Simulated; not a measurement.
Theory: DFT PBE, scalar-relativistic, plane waves, PAW. All cells share a 420 eV cutoff and Γ-centred k meshes spaced about 0.3 Å⁻¹ or finer (0.25 for metals, 2π included). No spin polarisation.

These are static total energies at zero pressure.

Two forms of Hf2Bi3O2 were relaxed alike.

A. Space group P-6m2 (No. 187), hexagonal, a = 5.538 Å, c = 7.865 Å. Hf on its first site has 2 O at 1.98 Å and 6 Bi at 3.20 Å; Hf on its second site has 2 O at 1.95 Å and 3 Bi at 3.20 Å; Bi on its first site is surrounded by 3 Hf at 3.20 Å, 3 Bi at 3.20 Å and 6 O at 3.76 Å; Bi on its second site has 3 Hf at 3.20 Å, 6 O at 3.74 Å and 2 Bi at 3.93 Å; O is surrounded by 2 Hf at 1.95–1.98 Å and 9 Bi at 3.74–3.76 Å; 1 more site not described.

B. Space group Cmmm (No. 65), orthorhombic, a = 6.850 Å, b = 10.060 Å, c = 6.064 Å. Around Hf lie 2 O at 1.97 Å, 4 Bi at 3.03–3.04 Å and 2 Hf at 3.42 Å; Bi on a site of symmetry 2/m is surrounded by 2 Hf at 3.03 Å, 2 Bi at 3.42 Å and 4 O at 3.62 Å; around Bi on a site of symmetry mmm lie 4 Hf at 3.04 Å and 2 O at 3.49 Å; O has 2 Hf at 1.97 Å, 1 O at 3.08 Å and 7 Bi at 3.49–3.75 Å.

Problem. Which would you expect to be lower, and how large is the difference?

Solution. B is lower, by 58 meV/atom. A has space group P-6m2 (No. 187), 29.8 Å³/atom and no gap on its mesh; B has space group Cmmm (No. 65), 29.8 Å³/atom and no gap. Both come from trial cells of a structure search, whose lowest cell (Cmmm, 21.7 Å³/atom) lies 55 meV/atom below the lower of the two.

These runs have no spin–orbit coupling, which can matter for Bi and Hf. In P-6m2, Cmmm an odd number of electrons in the primitive cell allows no gap without spin; a larger cell or a magnetic state could open one. A magnetic state wasn't ruled out in cells without spin, among them P-6m2. Cells relaxed within their symmetry can be saddle points. Some candidate types were left out of the draw beforehand, so a known form may be missing.

Run times: 3 of the runs behind this (PBE cell relaxation; inputs of 7 atoms) took 2.2 to 24 min of wall time each, on one thread of Arm Neoverse V1. Launch command: `dft run input.yaml --threads 1 --pin off --max-ram 2560MiB --backend cpu --events-out ev --progress --plain --runs-dir out`. The hosts were shared with other jobs. The program was a development build.
